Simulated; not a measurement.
# Energy, volume and coordination in CaZr2N2

Level of theory: DFT PBE, scalar-relativistic, plane waves, PAW. All cells share a 420 eV cutoff and Γ-centred k meshes spaced at most about 0.3 Å⁻¹ (about 0.25 or finer for metals, 2π included). No spin polarisation.

All energies are static (0 K, no zero-point motion). Rows are sorted by volume; energies count from the lowest form computed. Coordination counts N atoms around Ca and Zr (those within 1.25 times the shortest such distance or 1.15 times the sum of covalent radii, 1.27 where that leaves under three; the shortest distance is added where it exceeds 1.18 times the sum of covalent radii; a slash parts the counts of unlike sites). The table shows 7 of 9 forms computed.

```tsv
row	form	source	atoms	coordination	V (Å³/atom)	gap on mesh (eV)	ΔE (meV/atom)
1	I4/mmm	invented	5	Ca 2, Zr 5	15.8	0	5
2	P6_3mc	invented	10	Ca 3, Zr 3/6	15.9	0	0
3	P-3m1	invented	5	Ca 6, Zr 3	16.0	0	?
4	P4/mmm	invented	5	Ca 8 from 3.1 Å, Zr 4	17.1	0	872
5	I4/mmm	invented	5	Ca 8 from 3.3 Å, Zr 4	17.4	0	311
6	P-6m2	invented	5	Ca 2, Zr 3	19.6	0	289
7	P-4m2	invented	5	Ca 4, Zr 2	20.2	0	501
```

The cell of row 3:

Space group P-3m1 (No. 164). a = 3.345 Å, b = 3.345 Å, c = 8.233 Å, α = 90.00°, β = 90.00°, γ = 120.00°
| atom | site | symmetry | x | y | z |
| --- | --- | --- | --- | --- | --- |
| Ca | 1a | -3m. | 0.0000 | 0.0000 | 0.0000 |
| Zr | 2d | 3m. | 0.3333 | 0.6667 | 0.6740 |
| N | 2d | 3m. | 0.3333 | 0.6667 | 0.1999 |

Question: Estimate the missing energy, and say where the row ranks.

Answer: 113 meV/atom, which puts it above row 1 and below row 6. Counting N atoms around Ca and Zr, row 3 has Ca 6, Zr 3 and the lowest form (row 2) has Ca 3, Zr 3/6.

An observed structure of this formula, if there is one, may be missing.

Cells relaxed within their symmetry can be saddle points. Some structure types and database cells were kept out of the candidates from the start, so a known form may be missing.
